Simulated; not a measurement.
Trial structure of LuF₃, not yet relaxed:

```yaml
crystal:
  lattice:
    - [3.31354, 0.00000, 0.00000]
    - [-1.65677, 2.86961, 0.00000]
    - [0.00000, 0.00000, 7.02448]
  atoms:
    - { symbol: Lu, position: [0.00000, 0.00000, 0.00000] }
    - { symbol: F, position: [0.00000, 0.00000, 0.50000] }
    - { symbol: F, position: [0.33333, 0.66667, 0.34715] }
    - { symbol: F, position: [0.66667, 0.33333, 0.65285] }
```

Computed with DFT PBE, scalar-relativistic, plane waves, PAW. Cutoff 420 eV; k points 6×6×4 on the computed 4-atom cell (Γ-centred); Gaussian smearing, width 0.10 eV; no spin polarisation.

Formation energies are uncorrected and refer to the elements' standard structures at the same level (F₂ as a molecule).

Question: Estimate its pressure, forces and energy as it stands.

Answer: The pressure is -4.5 GPa (the mean over three directions, positive in compression), the largest force is 3.14 eV/Å, and the energy is −0.37 eV/atom against the elements. The shortest distance is 2.19 Å.

Question: Is it a good guess?

Answer: A poor one: relaxing gains about 3.6 eV/atom in 21 ionic steps and ends at −3.975 eV/atom on the finer mesh. The symmetry stays P-3m1 (No. 164). The volume per atom shrinks by 13.9 %, from 16.7 to 14.4 Å³. The shortest distance goes from 2.19 Å (F–F) to 2.15 Å (Lu–F). The ratio c/a of the conventional cell changes by a factor of 0.52. Conventional cell: a = 3.926 Å, c = 4.310 Å. Lu has 2 F at 2.15 Å and 6 F at 2.31 Å; F on a site of symmetry -3m has 2 Lu at 2.15 Å and 6 F at 2.84 Å; F on a site of symmetry 3m is surrounded by 3 Lu at 2.31 Å, 3 F at 2.44 Å and 3 F at 2.84 Å.

The last run used a 6×6×6 mesh for its 4-atom cell and Gaussian smearing of 0.02 eV. The relaxation can't lower the symmetry of the start, and the grade says only how near the guess is to its own end. Symmetry constrained the relaxation, so the result can be a saddle point.

Wall times with 4 atoms in the input, where recorded: PBE single point, 6.1 s; PBE cell relaxation (2 runs), 21 s to 1.9 min each. They ran on one thread of Arm Neoverse N1. Launch command: `dft run input.yaml --threads 1 --pin off --max-ram 2560MiB --backend cpu --events-out ev --progress --plain --runs-dir out`. This isn't a like-for-like benchmark. The hosts were shared, so the times are rough. The program was a development build.
